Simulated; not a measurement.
**Phonon dispersion of MoWSe4**

These are results of DFT PBE, scalar-relativistic, plane waves, PAW, not measurements. Cutoff 420 eV, 12×12×2 k-points (Γ-centred), fixed occupations. No spin polarisation. Phonons by linear response, acoustic sum rule imposed.

The cell, relaxed at this level:
```
Mo W Se
1.0
     3.32055    0.00000    0.00000
    -1.66028    2.87568    0.00000
     0.00000    0.00000   15.72234
Mo W Se
1 1 4
Direct
  0.00000 0.00000 0.50000
  0.00000 0.00000 0.00000
  0.33333 0.66667 0.10674
  0.66667 0.33333 0.39386
  0.66667 0.33333 0.60614
  0.33333 0.66667 0.89326
```

The cell was found from a structure generator's guess, not taken from experiment. Spin–orbit coupling is left out, which matters for heavy elements. The q mesh is coarse, so values between its points are rough. Modes under 40 cm⁻¹ are poorly fixed. No dispersion correction is applied, so modes and constants that involve weak contacts between layers, chains or molecules come out too soft.

Force constants from linear response on a 3×3×1 q mesh.

(1) Is the structure dynamically stable on the q mesh?

(2) Give the frequencies (cm⁻¹) at the zone-boundary points of high symmetry (interpolated where a point lies off the q mesh).

## Answers

(1) Yes, on this mesh: no mode is imaginary.

(2)
```
point                  q                                                             frequencies
    M  0.500 0.000 0.000  98 107 116 125 126 155 178 186 196 204 210 219 232 250 255 273 284 290
    K  0.333 0.333 0.000  96 120 120 132 136 156 189 197 197 198 205 207 242 244 248 268 281 291
    A  0.000 0.000 0.500        ≈0 ≈0 ≈0 ≈0 ≈0 5 162 162 168 168 235 239 239 242 277 277 299 343
    L  0.500 0.000 0.500  98 107 116 125 126 155 178 186 196 204 210 219 232 250 255 273 284 290
    H  0.333 0.333 0.500  96 120 120 132 136 156 189 197 197 198 205 207 242 244 248 268 281 291
```

Time and hardware: the PBE phonon run behind this took 8.5 min on 4 threads of Intel Xeon Gold 6455B (Sapphire Rapids), with a peak memory of 3.2 GiB. Launch command: `dft run input.yaml --threads 4 --pin off --max-ram 8192MiB --backend cpu --events-out ev --progress --plain --runs-dir out`. The host was shared with other jobs. The program was a development build.
